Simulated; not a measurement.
# AlW: relaxation

Launch command:

```bash
dft run input.yaml --threads 2 --pin off --max-ram 3584MiB --backend cpu --events-out ev --progress --plain --runs-dir out
```

The input file (plane waves):

```yaml
crystal:
  lattice:
    - [3.228936, 5.592678, 0.0]
    - [-1.614468, 2.796339, 0.0]
    - [0.0, 0.0, 3.156202]
  atoms:
    - { symbol: W, position: [0.0, 0.0, 0.0], spin: 1, spin_axis: [0.0, 0.0, 1.0] }
    - { symbol: W, position: [0.5, 0.0, 0.0], spin: 1, spin_axis: [0.0, 0.0, 1.0] }
    - { symbol: Al, position: [0.333335, 0.66666, 0.5] }
    - { symbol: Al, position: [0.833335, 0.66666, 0.5] }
  symmetry: { tolerance: 0.0003 }
kpoints:
  mp_grid: { grid: [3, 6, 6], shift: [0, 0, 0] }
magnetization:
  noncollinear: true
  spin_orbit: true
scf:
  occupations: { method: fermi_dirac }
  lower_state_search: "off"
hamiltonian:
  pseudopotentials: { kind: paw_fr }
  xc: r2scan
basis:
  ecutwfc: 500
  fft_grid_basis: typed
relax:
  max_steps: 60
  cell: { p_target: 0.0 }
  f_tol: 0.03
output:
  forces: true
  stress: true
  eigenvalues: true
  bader: true
  populations: true
  elf: true
  write_potential: true
  volumetric_format: npy
  dos:
    e_range: [-12, 8]
    de: 0.05
    projected: { site_lists: { Al: [Al], W: [W] } }
    method: { smearing: { sigma: 0.1, scheme: gaussian } }
checkpoint:
  read: saved_state
```

Origin of the cell: a known structure type with other elements, at an estimated volume, so it need not be a known compound.

The smearing width isn't typed, so it takes its default of 0.1 eV.

The saved state is a converged single point of the same cell.

Steps («new basis» is an SCF on plane waves selected anew at the same cell):

```json
{"step": "1", "ΔF (meV/atom)": "0.0", "max force component (eV/Å)": "0.000", "P (GPa)": "35.98", "volume (Å³)": "57.00", "SCF iterations": "10", "step was": "accepted"}
{"step": "2", "ΔF (meV/atom)": "-250.2", "max force component (eV/Å)": "0.000", "P (GPa)": "16.05", "volume (Å³)": "61.12", "SCF iterations": "13", "step was": "accepted"}
{"step": "3", "ΔF (meV/atom)": "-404.9", "max force component (eV/Å)": "0.000", "P (GPa)": "7.50", "volume (Å³)": "62.93", "SCF iterations": "11", "step was": "accepted"}
{"step": "4", "ΔF (meV/atom)": "-561.3", "max force component (eV/Å)": "0.000", "P (GPa)": "4.60", "volume (Å³)": "62.91", "SCF iterations": "11", "step was": "accepted"}
{"step": "5", "ΔF (meV/atom)": "-708.1", "max force component (eV/Å)": "0.000", "P (GPa)": "2.76", "volume (Å³)": "62.57", "SCF iterations": "11", "step was": "accepted"}
{"step": "6", "ΔF (meV/atom)": "-855.8", "max force component (eV/Å)": "0.002", "P (GPa)": "3.01", "volume (Å³)": "61.70", "SCF iterations": "11", "step was": "accepted"}
{"step": "7", "ΔF (meV/atom)": "-988.5", "max force component (eV/Å)": "0.002", "P (GPa)": "3.60", "volume (Å³)": "60.87", "SCF iterations": "11", "step was": "accepted"}
{"step": "8", "ΔF (meV/atom)": "-1075.4", "max force component (eV/Å)": "0.001", "P (GPa)": "4.30", "volume (Å³)": "60.24", "SCF iterations": "12", "step was": "accepted"}
{"step": "9", "ΔF (meV/atom)": "-1089.6", "max force component (eV/Å)": "0.001", "P (GPa)": "5.09", "volume (Å³)": "59.81", "SCF iterations": "11", "step was": "accepted"}
{"step": "10", "ΔF (meV/atom)": "-1097.2", "max force component (eV/Å)": "0.000", "P (GPa)": "-1.54", "volume (Å³)": "61.61", "SCF iterations": "10", "step was": "accepted"}
{"step": "11", "ΔF (meV/atom)": "-1097.9", "max force component (eV/Å)": "0.000", "P (GPa)": "0.00", "volume (Å³)": "61.19", "SCF iterations": "10", "step was": "accepted"}
{"step": "12", "ΔF (meV/atom)": "-1097.9", "max force component (eV/Å)": "0.000", "P (GPa)": "0.00", "volume (Å³)": "61.19", "SCF iterations": "4", "step was": "accepted"}
{"step": "13", "ΔF (meV/atom)": "-1114.0", "max force component (eV/Å)": "0.000", "P (GPa)": "1.18", "volume (Å³)": "61.19", "SCF iterations": "9", "step was": "new basis"}
{"step": "14", "ΔF (meV/atom)": "-1115.3", "max force component (eV/Å)": "0.000", "P (GPa)": "0.18", "volume (Å³)": "61.48", "SCF iterations": "9", "step was": "accepted"}
{"step": "15", "ΔF (meV/atom)": "-1115.3", "max force component (eV/Å)": "0.000", "P (GPa)": "0.00", "volume (Å³)": "61.53", "SCF iterations": "6", "step was": "accepted"}
{"step": "16", "ΔF (meV/atom)": "-1115.3", "max force component (eV/Å)": "0.000", "P (GPa)": "0.00", "volume (Å³)": "61.53", "SCF iterations": "5", "step was": "new basis"}
```

Step 1, with forces in eV/Å:

```xyz
4
Lattice="3.229 5.593 0.000 -1.614 2.796 0.000 0.000 0.000 3.156" Properties=species:S:1:pos:R:3:forces:R:3 pbc="T T T" step=1
W     0.000    0.000    0.000    0.000    0.000    0.000
W     1.614    2.796    0.000    0.000    0.000    0.000
Al    0.000    3.728    1.578    0.000    0.000    0.000
Al    1.614    6.525    1.578    0.000    0.000    0.000
```

Step 2, with forces in eV/Å:

```xyz
4
Lattice="3.265 5.655 0.000 -1.633 2.828 0.000 0.000 0.000 3.310" Properties=species:S:1:pos:R:3:forces:R:3 pbc="T T T" step=2
W     0.000    0.000    0.000    0.000    0.000    0.000
W     1.633    2.828    0.000    0.000    0.000    0.000
Al    0.000    3.770    1.655    0.000    0.000    0.000
Al    1.633    6.598    1.655    0.000    0.000    0.000
```

Step 3, with forces in eV/Å:

```xyz
4
Lattice="3.239 5.610 0.000 -1.619 2.805 0.000 0.000 0.000 3.464" Properties=species:S:1:pos:R:3:forces:R:3 pbc="T T T" step=3
W     0.000    0.000    0.000    0.000    0.000    0.000
W     1.619    2.805    0.000    0.000    0.000    0.000
Al    0.000    3.740    1.732    0.000    0.000    0.000
Al    1.619    6.545    1.732    0.000    0.000    0.000
```

Step 4, with forces in eV/Å:

```xyz
4
Lattice="3.167 5.485 0.000 -1.583 2.743 0.000 0.000 0.000 3.621" Properties=species:S:1:pos:R:3:forces:R:3 pbc="T T T" step=4
W     0.000    0.000    0.000    0.000    0.000    0.000
W     1.583    2.743    0.000    0.000    0.000    0.000
Al    0.000    3.657    1.811    0.000    0.000    0.000
Al    1.583    6.400    1.811    0.000    0.000    0.000
```

Step 5, with forces in eV/Å:

```xyz
4
Lattice="3.092 5.356 0.000 -1.546 2.678 0.000 0.000 0.000 3.778" Properties=species:S:1:pos:R:3:forces:R:3 pbc="T T T" step=5
W     0.000    0.000    0.000    0.000    0.000    0.000
W     1.546    2.678    0.000    0.000    0.000    0.000
Al    0.000    3.570    1.889    0.000    0.000    0.000
Al    1.546    6.248    1.889    0.000    0.000    0.000
```

Step 6, with forces in eV/Å:

```xyz
4
Lattice="3.003 5.211 0.000 -1.506 2.608 0.000 0.000 0.000 3.936" Properties=species:S:1:pos:R:3:forces:R:3 pbc="T T T" step=6
W    -0.001    0.000    0.000   -0.002   -0.001    0.000
W     1.501    2.605    0.000   -0.002   -0.001    0.000
Al   -0.002    3.476    1.968    0.002    0.001    0.000
Al    1.499    6.081    1.968    0.002    0.001    0.000
```

Step 7, with forces in eV/Å:

```xyz
4
Lattice="2.923 5.076 0.000 -1.467 2.541 0.000 0.000 0.000 4.091" Properties=species:S:1:pos:R:3:forces:R:3 pbc="T T T" step=7
W    -0.001   -0.001    0.000   -0.002   -0.001    0.000
W     1.461    2.538    0.000   -0.002   -0.001    0.000
Al   -0.003    3.387    2.046    0.002    0.001    0.000
Al    1.459    5.925    2.046    0.002    0.001    0.000
```

Step 8, with forces in eV/Å:

```xyz
4
Lattice="2.856 4.957 0.000 -1.433 2.481 0.000 0.000 0.000 4.246" Properties=species:S:1:pos:R:3:forces:R:3 pbc="T T T" step=8
W    -0.001    0.000    0.000   -0.001    0.000    0.000
W     1.427    2.478    0.000   -0.001    0.000    0.000
Al   -0.002    3.307    2.123    0.001    0.000    0.000
Al    1.426    5.786    2.123    0.001    0.000    0.000
```

Step 9, with forces in eV/Å:

```xyz
4
Lattice="2.802 4.856 0.000 -1.402 2.429 0.000 0.000 0.000 4.394" Properties=species:S:1:pos:R:3:forces:R:3 pbc="T T T" step=9
W     0.000    0.000    0.000    0.001    0.000    0.000
W     1.401    2.428    0.000    0.001    0.000    0.000
Al   -0.001    3.238    2.197   -0.001    0.000    0.000
Al    1.400    5.666    2.197   -0.001    0.000    0.000
```

Step 10, with forces in eV/Å:

```xyz
4
Lattice="2.842 4.925 0.000 -1.422 2.463 0.000 0.000 0.000 4.399" Properties=species:S:1:pos:R:3:forces:R:3 pbc="T T T" step=10
W     0.000    0.000    0.000    0.000    0.000    0.000
W     1.421    2.462    0.000    0.000    0.000    0.000
Al   -0.001    3.284    2.200    0.000    0.000    0.000
Al    1.420    5.747    2.200    0.000    0.000    0.000
```

Step 13, with forces in eV/Å:

```xyz
4
Lattice="2.839 4.919 0.000 -1.420 2.460 0.000 0.000 0.000 4.381" Properties=species:S:1:pos:R:3:forces:R:3 pbc="T T T" step=13
W     0.000    0.000    0.000    0.000    0.000    0.000
W     1.419    2.459    0.000    0.000    0.000    0.000
Al    0.000    3.280    2.190    0.000    0.000    0.000
Al    1.419    5.739    2.190    0.000    0.000    0.000
```

Step 14, with forces in eV/Å:

```xyz
4
Lattice="2.830 4.914 0.000 -1.420 2.460 0.000 0.000 0.000 4.411" Properties=species:S:1:pos:R:3:forces:R:3 pbc="T T T" step=14
W    -0.001   -0.001    0.000    0.000    0.000    0.000
W     1.414    2.456    0.000    0.000    0.000    0.000
Al   -0.003    3.278    2.205    0.000    0.000    0.000
Al    1.412    5.735    2.205    0.000    0.000    0.000
```

Step 16, with forces in eV/Å:

```xyz
4
Lattice="2.834 4.913 0.000 -1.419 2.458 0.000 0.000 0.000 4.416" Properties=species:S:1:pos:R:3:forces:R:3 pbc="T T T" step=16
W     0.000    0.000    0.000    0.000    0.000    0.000
W     1.416    2.456    0.000    0.000    0.000    0.000
Al   -0.001    3.276    2.208    0.000    0.000    0.000
Al    1.416    5.733    2.208    0.000    0.000    0.000
```

* Free energy lowered by: 1115.3 meV/atom
* Volume change: 7.96 %
* Final pressure: 0.00 GPa
* Relaxation steps listed: 16

Caveats: a starting moment was lost; no moments, though an odd count or open d shells may carry them; the k mesh is coarse if the cell is a metal; the relaxation held the start's symmetry, so the end may be a saddle point.

It ran for 20 min on 2 threads of Arm Neoverse V1, on a shared host, peak memory 0.87 GiB, from a saved density.
